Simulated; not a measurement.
# SiO2 at a changed volume: ¹⁷O NMR of the central transition

Cell: an entry of the Crystallography Open Database (COD), relaxed with PBE at fixed cell and then changed (volume scaled by 1.06, ions relaxed).

Space group P3_121 (No. 152); a = 4.8687, c = 5.4086 Å, γ = 120.00°.

```
site  Wyckoff  site symmetry       x       y       z
  Si       3b            .2.  0.4627  0.0000  0.8333
   O       6c              1  0.4089  0.2800  0.7243
```

One atom of each set is listed.

Level of theory: DFT, PBE, plane waves and PAW, scalar-relativistic, 420 eV cutoff, Γ-centred 7×7×6 k-points, Fermi–Dirac smearing 0.02 eV.

¹⁷O has I = 5/2 and Q = -25.58 mb (Pyykkö 2018); at 9.4 T its Larmor frequency is ν₀ = 54.3 MHz. Only the quadrupole interaction is simulated: positions count from each site's isotropic chemical shift, and shift anisotropy, dipolar and J coupling are left out.

Simulated pattern of one O site (static powder, Gaussian broadening 1 kHz):

(offset (kHz), height): (-16.44, 0), (-15.33, 19), (-14.21, 49), (-13.09, 55), (-11.97, 60), (-10.85, 68), (-9.74, 84), (-8.62, 100), (-7.50, 78), (-6.38, 67), (-5.26, 61), (-4.15, 58), (-3.03, 56), (-1.91, 56), (-0.79, 55), (0.33, 49), (1.44, 46), (2.56, 51), (3.68, 59), (4.80, 83), (5.92, 90), (7.03, 55), (8.15, 19), (9.27, 0)

**Question.** Which |C_Q| and η does the pattern imply?

**Answer.** The pattern spans 23.1 kHz before broadening and its centre of gravity is at -3.67 kHz, which fixes P_Q; the places of the horns and steps fix η. That gives P_Q = 5.77 MHz, |C_Q| = 5.70 MHz and η = 0.27. The sign of C_Q can't be read from the pattern.

At O V_zz runs parallel to the line that joins its two neighbours (within 1°).

The relaxation (5 steps) took 9.4 s of wall time (34 s of CPU time) and 0.51 GiB at its peak, on 4 threads of Intel Xeon Platinum 8488C (Sapphire Rapids) (x86_64; 16 cores open to the job, memory cap 8.0 GiB, no GPU), a shared host with a load of 0.2 a core.
